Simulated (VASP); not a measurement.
**InH2N: single point with PBE+D3(BJ)**

InH2N, a slab with vacuum:

```
In N H
1.0
     3.54423    0.00000    0.00000
    -1.77211    3.06939    0.00000
     0.00000    0.00000   32.00000
In N H
1 1 2
Direct
  0.33333 0.66667 0.51251
  0.66667 0.33333 0.48766
  0.33333 0.66667 0.56639
  0.66667 0.33333 0.45563
```

The cell was built by a generator and needn't be a form met in nature.

```json
{
  "Program": "VASP 6.6.1",
  "Task": "single point",
  "Functional": "PBE",
  "Dispersion": "D3(BJ)",
  "Potentials or basis": "VASP PAW PBE potentials, release 64 (In_d, N, H)",
  "Cutoff": "520 eV",
  "k mesh": "9 × 9 × 1",
  "Occupations": "gaussian, width 0.02 eV",
  "Spin": "no spin polarisation"
}
```

```json
{
 "Largest force": "0.049 eV/Å",
 "Band gap on the k mesh": "2.28 eV, direct",
 "Dispersion energy per atom": "-0.073 eV"
}
```

Forces in eV/Å, atoms in the order of the input:
```
In   0.000  0.000  0.049
N    0.000  0.000 -0.027
H    0.000  0.000 -0.011
H    0.000  0.000 -0.011
```

Levels at points of the mesh, in eV from the valence-band top:
```csv
k point,band 8,band 9,band 10,band 11,band 12,band 13
"(0.00, 0.00, 0.00)",-1.73,0.00,0.00,2.28,4.09,4.53
```

Wall time 100 s on 1 thread of Intel(R) Xeon(R) Platinum 8375C CPU @ 2.90GHz (Ice Lake), with other jobs on the host, peak memory 0.5 GiB.

Caveat: spin-orbit coupling is left out, which moves the levels of the heavy elements. PBE gaps usually lie below the measured ones, often by a third to a half.
